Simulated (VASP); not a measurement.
Here is a VASP 6.6.1 calculation.

The input INCAR:

```
SYSTEM = BeH2O2
  PREC = Accurate
  ENCUT = 520
  EDIFF = 1E-8
  ISMEAR = -1
  SIGMA = 0.02
  LREAL = Auto
  LASPH = .True.
  NELM = 100
  ALGO = Fast
  ISIF = 2
  LWAVE = .False.
  LCHARG = .False.
  GGA = PS
  LEFG = .True.
  NBANDS = 48
```

Contents of KPOINTS:

```
regular mesh
0
Gamma
  5 5 3
  0 0 0
```

Contents of POSCAR:

```
BeH2O2
1.0
    4.5356000000      0.0000000000      0.0000000000
    0.0000000000      4.6317000000      0.0000000000
    0.0000000000      0.0000000000      7.0379000000
Be H O
4 8 8
Direct
    0.0426908791      0.6922762035      0.6260397378
    0.4573091209      0.3077237965      0.1260397378
    0.5426908791      0.8077237965      0.3739602622
    0.9573091209      0.1922762035      0.8739602622
    0.2762491387      0.0894421828      0.5787313005
    0.2237508613      0.9105578172      0.0787313005
    0.7762491387      0.4105578172      0.4212686995
    0.7237508613      0.5894421828      0.9212686995
    0.3526449818      0.4107565471      0.7847727946
    0.1473550182      0.5892434529      0.2847727946
    0.8526449818      0.0892434529      0.2152272054
    0.6473550182      0.9107565471      0.7152272054
    0.1713158506      0.1145781718      0.0565992532
    0.3286841494      0.8854218282      0.5565992532
    0.6713158506      0.3854218282      0.9434007468
    0.8286841494      0.6145781718      0.4434007468
    0.1557014308      0.3938287796      0.7257349637
    0.3442985692      0.6061712204      0.2257349637
    0.6557014308      0.1061712204      0.2742650363
    0.8442985692      0.8938287796      0.7742650363
```

Potentials or basis: VASP PAW PBE potentials, release 64 (Be, H, O).

Launch:

```bash
$ cat potpaw_PBE.64/Be/POTCAR potpaw_PBE.64/H/POTCAR potpaw_PBE.64/O/POTCAR > POTCAR
$ mpirun -np 1 vasp_std > vasp.out
```

Question: Estimate the pressure.

Answer: -1.5 GPa.

Question: Estimate the band gap on the k mesh.

Answer: 5.55 eV, direct.

Question: Estimate the largest force.

Answer: 0.365 eV/Å.

Stress tensor (GPa, compression positive):
```
-1.58  0.00  0.00
 0.00 -0.39  0.00
 0.00  0.00 -2.39
```

Caveat: the PAW data sets were made with another functional, which shifts forces and pressure a little; an odd mesh through Γ misses points on the zone boundary, where band edges often lie. PBEsol gaps usually lie below the measured ones, often by a third to a half.

Run time: the VASP run behind this (20 atoms in its input) took 2.6 min on one MPI rank of AMD EPYC 9R14 (Zen 4). The host was shared with other jobs.
